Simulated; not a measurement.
The calculation used DFT PBE, scalar-relativistic, plane waves, PAW. All cells share a 420 eV cutoff and Γ-centred k meshes spaced at most about 0.3 Å⁻¹ (about 0.25 or finer for metals, 2π included). Cells run with spin keep no moment; the others have no spin polarisation.

Each guess is relaxed in cell and atoms at zero pressure, on a coarse mesh first where it starts far from rest and then on a converged one. The steps can't lower the symmetry of the start, but it can rise. Energies are static (0 K, no zero-point motion).

Two unrelaxed guesses for Li4SiN:

A.

```
CELL_PARAMETERS angstrom
3.06197 -3.16991 0.00000
3.06197 3.16991 0.00000
0.00000 0.00000 2.93860
ATOMIC_POSITIONS crystal
Li 0.19473 0.80527 0.50000
Li 0.80527 0.19473 0.50000
Li 0.30632 0.30632 0.00000
Li 0.69368 0.69368 0.00000
Si 0.50000 0.50000 0.50000
N 0.00000 0.00000 0.00000
```

B.

```
CELL_PARAMETERS angstrom
0.00000 3.43896 3.43896
3.43896 0.00000 3.43896
3.43896 3.43896 0.00000
ATOMIC_POSITIONS crystal
Li 0.13620 0.13620 0.13620
Li 0.13620 0.13620 0.59139
Li 0.13620 0.59139 0.13620
Li 0.59139 0.13620 0.13620
Si 0.75000 0.75000 0.75000
N 0.00000 0.00000 0.00000
```

Question: Do they relax into the same structure? If not, which is lower?

Answer: No. A ends lower, by 0.60 eV/atom. A: Cmmm at 9.5 Å³/atom → Cmmm at 15.2 Å³/atom; B: F-43m at 13.6 Å³/atom → F-43m at 20.9 Å³/atom. Counting Li or Si atoms around N (for each partner element, those within 1.25 times its shortest distance or 1.15 times the sum of covalent radii, where it is the nearest in units of that sum or under 1.3), the end of A has N 6 and the end of B has N 4. End of A. Conventional cell: a = 8.210 Å, b = 8.400 Å, c = 2.647 Å. Around Li on a site of symmetry 2mm lie 2 N at 1.96 Å, 7 Li at 2.65–2.89 Å and 1 Si at 2.66 Å; Si has 6 Li at 2.64–2.66 Å and 2 Si at 2.65 Å; N has 6 Li at 1.92–1.96 Å; 1 more site not described. End of B. Conventional cell: a = 7.940 Å. Around Li lie 1 N at 1.75 Å, 6 Li at 2.75–2.86 Å and 3 Si at 3.30 Å; around Si lie 12 Li at 3.30 Å and 4 N at 3.44 Å; around N lie 4 Li at 1.75 Å and 4 Si at 3.44 Å.

Ends held by symmetry can be saddle points. Neither end is the lowest form computed: that has space group P4/mmm (No. 123) and lies 64 meV/atom below the better end. Some types were kept out of the candidates beforehand, so the set may lack a known form.
